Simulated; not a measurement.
An input:

```yaml
crystal:
  lattice:
    - [0.0, 3.7851577725, 3.7851577725]
    - [3.7851577725, 0.0, 3.7851577725]
    - [3.7851577725, 3.7851577725, 0.0]
  atoms:
    - { symbol: Na, position: [0.125, 0.125, 0.125] }
    - { symbol: Na, position: [0.875, 0.875, 0.875] }
hamiltonian:
  xc: pbe
  pseudopotentials:
    kind: paw
    paw:
      Na: "pseudopotentials/Na.paw"
basis:
  ecutwfc: 420
  fft_grid_basis: typed
kpoints:
  mp_grid: { grid: [8, 8, 8], shift: [0, 0, 0] }
magnetization:
  spin_polarized: false
scf:
  occupations: { method: fermi_dirac, width: 0.1 }
  lower_state_search: "off"
output:
  stress: true
  write_density: true
  write_potential: true
  elf: true
  volumetric_format: npy
```

and its output:

```
Engine: dft, x86_64-unknown-linux-gnu
Pseudopotentials: kind: paw
Pseudopotential: Na, paw, valence charge 9, recommended cutoff 420 eV (normal) 
Functional definition: PBE
  parameter kappa = 0.804
  parameter beta = 0.06672455060314922
  exchange = pbe_x(kappa = kappa, mu = beta*pi^2/3)
  correlation = pbe_c(beta = beta)
Crystal: 2 atoms, lattice volume = 108.463 Å³
Basis set: ecut = 420 eV, 2109 PW (Γ)
Bands: 13, of which v1, the nominal top of the filled ones, is band 9 counted from 1 (8 counted from 0)
Symmetry: 48 space group operations
Space group: Fd-3m (ITA 227), of the structure as read, at distance tolerance 4.8e-5 Å
k-points: 29 of 512
Non-local potential: Na, projectors of the file, l = 0: 3, l = 1: 2, l = 2: 1
PAW form: soft (Blöchl's): semilocal exchange-correlation on the pseudo side does not see the compensation charge
PAW one-centre angular grid: Na, 110 points (default); XC on 64 Gauss nodes
Initial density: superposition of atomic densities (neutral atoms: chi_scale 0, normalization atom), corrected by the library's trained network
Initial wavefunctions: pseudopotential atomic-orbital guess
Functional: x = pbe(κ = 0.804, μ = 0.2195149727645171), c = pbe(β = 0.06672455060314922)
SCF iter   1: F=—  HF=-2972.176585 eV  |F-HF|=—  |Δ(HF+E_count)|=         —  Δρ=6.47e-4  dr2=1.24e-3  ethr=1.77e-3  ⟨swp⟩=4.3  Hψ=1881  notcnv=0
SCF iter   2: F=—  HF=-2972.176142 eV  |F-HF|=—  |Δ(HF+E_count)|=   4.43e-4  Δρ=4.85e-4  dr2=8.24e-4  ethr=6.86e-6  ⟨swp⟩=2.6  Hψ=855  notcnv=0
SCF iter   3: F=—  HF=-2972.176439 eV  |F-HF|=—  |Δ(HF+E_count)|=   2.97e-4  Δρ=3.11e-4  dr2=2.12e-4  ethr=4.58e-6  ⟨swp⟩=2.0  Hψ=411  notcnv=0
SCF iter   4: F=—  HF=-2972.176372 eV  |F-HF|=—  |Δ(HF+E_count)|=   6.66e-5  Δρ=1.14e-4  dr2=2.75e-5  ethr=1.18e-6  ⟨swp⟩=2.9  Hψ=613  notcnv=0
SCF iter   5: F=—  HF=-2972.176397 eV  |F-HF|=—  |Δ(HF+E_count)|=   2.51e-5  Δρ=5.30e-5  dr2=1.45e-6  ethr=1.53e-7  ⟨swp⟩=2.0  Hψ=570  notcnv=0
SCF iter   6: F=-2972.176399 eV  HF=-2972.176399 eV  |F-HF|=9.09e-8  |Δ(HF+E_count)|=   1.98e-6  Δρ=8.09e-6  dr2=5.39e-8  ethr=5.56e-10  ⟨swp⟩=6.4  Hψ=2419  notcnv=0
SCF 1 converged in 6 iterations: F = -2972.176399 eV  dr2 = 5.39e-8
SCF converged after 6 iterations
Free energy (F): -2972.176399 eV
Harris-Foulkes:  -2972.176399 eV  (|F-HF|=9.09e-8)
Internal energy: -2972.141085 eV  (E = F + TS)
E sigma→0 (E₀):  -2972.158742 eV
Entropy (-TS):   -0.035314 eV (-17.657 meV/atom)
Fermi energy:    0.353410 eV
--- Per-component energies (eV) ---
  E_band       = -514.278722
  E_kinetic    = 239.740302
  E_local      = -3212.973965  (includes V_loc(G=0)·N_el)
  E_nonlocal   = 230.223252
  E_hartree    = 1203.177844
  E_xc         = -75.950287
  E_vxc        = -97.561503  (∫ρ·V_xc dr)
  E_paw        = -526.405109  (= ΣΔE_a)
  E_vpaw       = -80.054009  (= ΣTr[D̂ρ^β])
  E_aug_tail   = -0.000064  (compensation charges beyond the density's cutoff)
  E_ewald      = -829.953060
  E_smearing   = -0.035314  (= −TS)
  E_closure    = -0.000000  (closes the sum)
  Σ components = -2972.176399   (vs F -2972.176399, Δ=0.00e0)
--- Stress (GPa, compression-positive) ---
        0.010793       0.000000      -0.000000
       -0.000000       0.010793       0.000000
       -0.000000       0.000000       0.010793
  P = ⅓ Tr σ = 0.0108 GPa (0.108 kbar)
--- Band table (eV; the first three rows and the last of 29) ---
  k-point 0: bands = ["-53.1207", "-53.1134", "-25.0557", "-25.0557", "-25.0557", "-25.0215", "-25.0215", "-25.0215", "-2.1874", "4.9556", "4.9556", "4.9556", "5.2801"]
  k-point 1: bands = ["-53.1205", "-53.1136", "-25.0563", "-25.0563", "-25.0556", "-25.0218", "-25.0210", "-25.0210", "-2.0632", "3.6742", "4.6078", "4.6078", "5.5727"]
  k-point 2: bands = ["-53.1199", "-53.1142", "-25.0576", "-25.0576", "-25.0552", "-25.0225", "-25.0197", "-25.0197", "-1.6933", "2.2092", "4.3307", "4.3307", "5.4273"]
  k-point 28: bands = ["-53.1170", "-53.1170", "-25.0629", "-25.0629", "-25.0389", "-25.0389", "-25.0148", "-25.0148", "0.7847", "0.7847", "1.4228", "1.4228", "5.9199"]
```

Launched by

```sh
dft run input.yaml --threads 1 --pin off --max-ram 3584MiB --backend cpu --events-out ev --progress --plain --runs-dir out
```

On 1 thread of Intel(R) Xeon(R) Platinum 8259CL CPU @ 2.50GHz (Skylake/Cascade Lake) (shared host) this took about 3.7 s of wall time and 3.5 s of CPU time.
